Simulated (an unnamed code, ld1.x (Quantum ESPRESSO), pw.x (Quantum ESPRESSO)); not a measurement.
**Sn (sc): variants of one TM potential in the solid**

ld1.x (Quantum ESPRESSO) 7.5 input, shortened:

```
&input
   title='Sn', zed=50., rel=1, dft='PBE', iswitch=3,
   config='[Kr] 4d10 5s2 5p2 5d-2'
 /
 &inputp
   pseudotype=2, tm=.true., lloc=-1, rcloc=1.90,
   nlcc=.true., rcore=2.20
 /
3
5S  1  0   2.00   0.00  2.20  2.20  0.0
5P  2  1   2.00   0.00  2.35  2.35  0.0
5D  3  2  -2.00  -0.10  2.45  2.45  0.0
 &test
   configts(1)='5s2 5p2'
 /
```

Crystal test: sc Sn in pw.x 7.5, no spin, 11³ k-points, Fermi–Dirac smearing 0.01 Ry, cutoffs set for each file from its atomic test. The reference is all-electron LAPW (unnamed code) with the same functional, mesh and smearing; V0 and B0 come from Birch–Murnaghan fits to the pressures at five volumes. Errors are pseudo minus all-electron; Δ is the rms difference of the E(V) curves that follow from these fits, minima aligned, over ±6 % about the mean V0. Mesh and smearing are coarse, so the numbers serve the comparison and aren't converged zero-temperature values; the lattice is a test structure that the element need not adopt.

All-electron: a0 = 3.093 Å (V0 = 29.58 Å³/atom), B0 = 45.2 GPa.

Base: This is a poor potential for the solid. Note: ghost state, extra bound levels that the all-electron valence spectrum of the same l lacks: s at -9.4 eV. A true bound ghost makes a file unfit for plane-wave use. Atomic configuration tests: 3 of 7 tests not solved or not reliable. The logarithmic derivative shows an extra or strongly shifted pseudo pole above the reference energy (s near -0.69 Ry, d near 1.56 Ry).

2 further variants are left out: they gave no file fit for a test, a broken result, the same result as the base, or pressures whose basis-set error rivals the error shown.

| change | cutoffs (Ry) | pw.x | a0 (Å) | a0 error (%) | B0 error (%) | Δ (meV/atom) | mean pressure error (GPa) |
| --- | --- | --- | --- | --- | --- | --- | --- |
| base | 50/200 | converged; bound ghost | 3.072 | -0.66 | -8.5 | 5.6 | -0.72 |
| wave 5d channel at -0.1 Ry: rc 2.45 bohr becomes 5d channel at -0.1 Ry: rc 2.54 bohr | 50/200 | converged; bound ghost | 3.071 | -0.69 | -8.4 | 5.9 | -0.76 |
| core correction a·sin(br)/r model core inside 1.46 bohr | 50/200 | failed: no self-consistency to 1e-9 Ry within 70 iterations | – | – | – | – | – |

Question: Give the row for: all radii but the core radius scaled by about 1.05 (s 2.30, p 2.46, d 2.56 bohr); local potential all-electron potential smoothed inside 1.98 bohr (lloc = -1).

Answer: pw.x: converged; bound ghost; mean pressure error (GPa): -0.45; a0 (Å): 3.083; a0 error (%): -0.33; B0 error (%): +3.6; Δ (meV/atom): 2.9.

Time and hardware: 4 of the runs behind this needed 1.4 to 1.6 s of wall time each, on one thread of Arm Neoverse V1. The machines were shared with other jobs, which can slow a run.
